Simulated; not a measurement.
## Zn started on a Ga site and Ga started on a Zn site, 5.42 Å apart on the ideal sites in spinel ZnGa2O4, 56 atoms, charge 0

Level of theory: DFT, PBEsol, PAW, plane waves.

Command:

```sh
dft run in.yaml --threads 8 --pin off --max-ram 118750MiB --runs-dir r --events-out ev --progress --plain --backend cuda --devices 0,
```

The input less its lattice and atoms:

```yaml
crystal:
  symmetry: { detect: false }
kpoints:
  mp_grid: { grid: [1, 1, 1], shift: [0.25, 0.25, 0.25] }
hamiltonian:
  xc: pbesol
scf:
  occupations: { method: fermi_dirac, width: 0.01 }
relax:
  f_tol: 0.03
  max_steps: 80
  escape_saddle: false
  adjacent_minimum: "off"
output:
  forces: true
  eigenvalues: true
  populations: true
```

Start:

```xyz
56
Lattice="8.3400 0.0000 0.0000 0.0000 8.3400 0.0000 0.0000 0.0000 8.3400" Properties=species:S:1:pos:R:3 pbc="T T T"
Zn    7.3153    3.1562    3.1187
Zn    3.1345    7.3206    3.1446
Zn    3.1048    3.1115    7.2763
Zn    7.3068    7.2993    7.2909
Zn    4.2004    4.1591    4.1762
Zn    5.2207    5.1892    1.0508
Zn    5.2024    1.0327    5.1747
Zn    1.0288    5.2340    5.2245
Ga    4.1218    0.0097    8.3369
Ga    6.2024    2.0855    0.0249
Ga    6.2575    8.3206    2.1089
Ga    0.0049    4.1665    8.3031
Ga    2.0700    6.2054    8.3277
Ga    8.3338    8.3055    4.1550
Ga    1.0529    1.0630    1.0446
Ga    2.0792    2.0616    4.1744
Ga    2.0616    4.1371    2.0613
Ga    4.1434    2.0948    2.0786
Ga    6.2331    6.2768    4.1982
Ga    2.0787    0.0038    6.2260
Ga    6.2169    4.1868    6.2411
Ga    0.0021    6.2399    2.0754
Ga    0.0249    2.0366    6.2158
Ga    4.1425    6.2439    6.2530
O     4.2600    0.1066    1.9877
O     6.1772    2.0018    2.0086
O     4.2440    1.9968    0.0416
O     6.1474    0.1042    0.1075
O     0.0701    4.2498    2.0049
O     1.9728    6.1350    1.9676
O     0.0818    6.1574    0.0989
O     1.9640    4.2549    0.1260
O     0.1237    0.0844    6.1861
O     1.9806    2.0425    6.1321
O     0.0828    2.0151    4.2639
O     2.0108    0.1137    4.2547
O     2.1978    2.1692    2.1830
O     4.0693    4.0743    2.1820
O     4.0277    2.1760    4.0815
O     2.1603    4.0730    4.0701
O     4.2426    4.2763    6.1705
O     6.1615    6.1595    6.1508
O     4.2961    6.1749    4.2673
O     6.1555    4.2870    4.2496
O     6.3220    6.3622    2.1497
O     8.2022    8.2624    2.1961
O     8.2183    6.3740    4.0781
O     6.3488    8.2467    4.0713
O     6.3487    2.1978    6.3544
O     8.2655    4.0982    6.3726
O     8.2322    2.1995    8.2396
O     6.3399    4.0925    8.2468
O     2.1630    6.3362    6.3641
O     4.0698    8.2179    6.3467
O     4.0717    6.3428    8.2514
O     2.2070    8.2169    8.2345
```

Steps:

| step | energy less the first (eV) | largest force component (eV/Å) |
| --- | --- | --- |
| start | 0.000 | 1.982 |
| 1 | -1.195 | 1.174 |
| 2 | -1.729 | 0.085 |
| 3 | -1.734 | 0.005 |

A structure on the way, about -1.19 eV from the start:

```
Zn Ga O
1.0
     8.34002    0.00000    0.00000
     0.00000    8.34002    0.00000
     0.00000    0.00000    8.34002
Zn Ga O
8 16 32
Direct
  0.87665 0.37747 0.37439
  0.37620 0.87845 0.37806
  0.37454 0.37373 0.87334
  0.87484 0.87445 0.87334
  0.50241 0.49856 0.49954
  0.62613 0.62295 0.12482
  0.62362 0.12261 0.62138
  0.12283 0.62556 0.62515
  0.49622 0.00046 0.00033
  0.74506 0.24989 0.00112
  0.74920 0.99860 0.24996
  0.00013 0.49988 0.99574
  0.24928 0.74585 0.99951
  0.99834 0.99648 0.49786
  0.12526 0.12776 0.12595
  0.25030 0.24995 0.50277
  0.24875 0.50055 0.24909
  0.49850 0.25206 0.25141
  0.74644 0.75008 0.50230
  0.24893 0.99918 0.74759
  0.74610 0.49970 0.74850
  0.99990 0.74679 0.24828
  0.00058 0.24694 0.74573
  0.49711 0.74822 0.74955
  0.50934 0.01412 0.23803
  0.74109 0.23929 0.23821
  0.50902 0.23818 0.00874
  0.73868 0.01295 0.01073
  0.00975 0.50866 0.23857
  0.23591 0.74135 0.23693
  0.01085 0.73983 0.01126
  0.23599 0.51011 0.01465
  0.01360 0.01171 0.74116
  0.23626 0.24116 0.74009
  0.01065 0.23851 0.51079
  0.23805 0.01415 0.51060
  0.25968 0.25914 0.25884
  0.48676 0.48713 0.25530
  0.48355 0.25542 0.48879
  0.25373 0.48780 0.48608
  0.51048 0.51315 0.74381
  0.73939 0.73772 0.73814
  0.51351 0.74508 0.51272
  0.74244 0.51261 0.51149
  0.76032 0.76380 0.25723
  0.98764 0.99240 0.25891
  0.98629 0.76442 0.48739
  0.76132 0.98825 0.48645
  0.76156 0.26058 0.76177
  0.99018 0.49036 0.76420
  0.99139 0.25988 0.99108
  0.76151 0.48876 0.98893
  0.25806 0.76017 0.76336
  0.48637 0.98642 0.76235
  0.48748 0.76180 0.98917
  0.26078 0.99119 0.99175
```

End:

```
Zn Ga O
1.0
     8.34002    0.00000    0.00000
     0.00000    8.34002    0.00000
     0.00000    0.00000    8.34002
Zn Ga O
8 16 32
Direct
  0.87433 0.37676 0.37643
  0.37576 0.87532 0.37643
  0.37580 0.37678 0.87490
  0.87382 0.87474 0.87441
  0.49924 0.50012 0.49974
  0.62271 0.62367 0.12409
  0.62273 0.12440 0.62330
  0.12350 0.62365 0.62333
  0.50091 0.00031 0.99996
  0.74697 0.25005 0.99996
  0.74701 0.00031 0.24970
  0.99940 0.50184 0.00002
  0.24910 0.74793 0.99995
  0.99938 0.00035 0.50154
  0.12368 0.12462 0.12429
  0.25005 0.25098 0.50151
  0.25003 0.50181 0.25065
  0.50080 0.25093 0.25062
  0.74792 0.74887 0.49985
  0.24909 0.00031 0.74762
  0.74791 0.50020 0.74854
  0.99935 0.74793 0.24972
  0.99933 0.25006 0.74761
  0.49922 0.74885 0.74848
  0.50992 0.01114 0.23637
  0.73969 0.23854 0.23818
  0.50990 0.23672 0.01076
  0.73949 0.01193 0.01160
  0.01018 0.51087 0.23642
  0.23757 0.74071 0.23816
  0.01097 0.74046 0.01159
  0.23579 0.51087 0.01083
  0.01099 0.01194 0.74013
  0.23756 0.23851 0.74039
  0.01017 0.23676 0.51056
  0.23578 0.01117 0.51055
  0.25294 0.25390 0.25357
  0.48289 0.48382 0.24953
  0.48291 0.24987 0.48351
  0.24893 0.48384 0.48352
  0.51365 0.51460 0.74926
  0.73932 0.74034 0.73997
  0.51365 0.74965 0.51422
  0.74871 0.51462 0.51427
  0.76223 0.76318 0.25880
  0.99334 0.99428 0.25420
  0.98933 0.76485 0.48588
  0.76390 0.99030 0.48587
  0.76223 0.25916 0.76284
  0.98935 0.48623 0.76454
  0.99331 0.25451 0.99396
  0.76390 0.48620 0.98997
  0.25819 0.76316 0.76283
  0.48525 0.99027 0.76447
  0.48526 0.76483 0.98993
  0.25360 0.99429 0.99394
```

The run converged.

Time: 6.4 s of wall time on one NVIDIA GB300 with 8 processor threads, on a host shared with other runs; peak host memory 1.9 GiB.

(1) How much energy did the relaxation gain, and which atom moved most?

The one k point has no symmetry partners, which can distort the end along one axis.

Results:

(1) 1.73 eV in 3 steps, from a start with small random displacements; atom 56 (O) moved 0.13 Å, the median atom 0.04 Å (drift of the whole cell removed).
